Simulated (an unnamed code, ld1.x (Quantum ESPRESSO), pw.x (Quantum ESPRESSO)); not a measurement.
# Rh: does the TM potential hold in the solid?

Rh (Z = 45), norm-conserving Troullier–Martins (Kleinman–Bylander form), made with ld1.x (Quantum ESPRESSO) 7.5 (PBE, scalar-relativistic). Core [Kr], reference 4d8 5s1 5p0. Waves: 5s (bound): rc 2.45 bohr; 4d (bound): rc 2.00 bohr; 5p (bound, empty): rc 3.10 bohr. Local part: the p channel. Core correction: none.

Crystal test: fcc Rh in pw.x 7.5, no spin, 15³ k-points, Fermi–Dirac smearing 0.01 Ry, cutoffs 75/300 Ry. The reference is all-electron LAPW (unnamed code) with the same functional, mesh and smearing; V0 and B0 come from Birch–Murnaghan fits to the pressures at five volumes. Errors are pseudo minus all-electron; Δ is the rms difference of the E(V) curves that follow from these fits, minima aligned, over ±6 % about the mean V0. Mesh and smearing are coarse, so the numbers serve the comparison and aren't converged zero-temperature values; the lattice is a test structure that the element need not adopt.

```csv
V (Å³/atom),P all-electron (GPa),P pseudo (GPa)
13.416,13.98,55.85
13.769,6.11,43.41
14.122,-0.63,32.67
14.475,-6.40,23.40
14.828,-11.32,15.40
```

All-electron: a0 = 3.834 Å (V0 = 14.09 Å³/atom), B0 = 252.3 GPa.

Pseudopotential: mean pressure error (GPa): +33.79. The pressure does not cross zero within the volumes sampled, so no fit is given. The largest radius (3.10 bohr) exceeds half the bond length (2.56 bohr), so the spheres overlap, which is one possible source of error among others. This is a poor potential for the solid. Atomic configuration tests: 1 of 7 tests not solved or not reliable.

Task: At the middle volume, how do free energy and pressure move when the wave cutoff is lowered (ecutrho kept at four times it)?

Result:

```tsv
cutoff (Ry)	shift of F (meV/atom)	shift of P (GPa)
34	+2944.4	-166.18
45	+166.1	-16.80
60	+5.4	+0.28
```

The run at the middle volume (120 k-points, 6 iterations) took about 15 s on one core of a shared host (Neoverse-V1, 32 threads, 247 GiB, load 13).
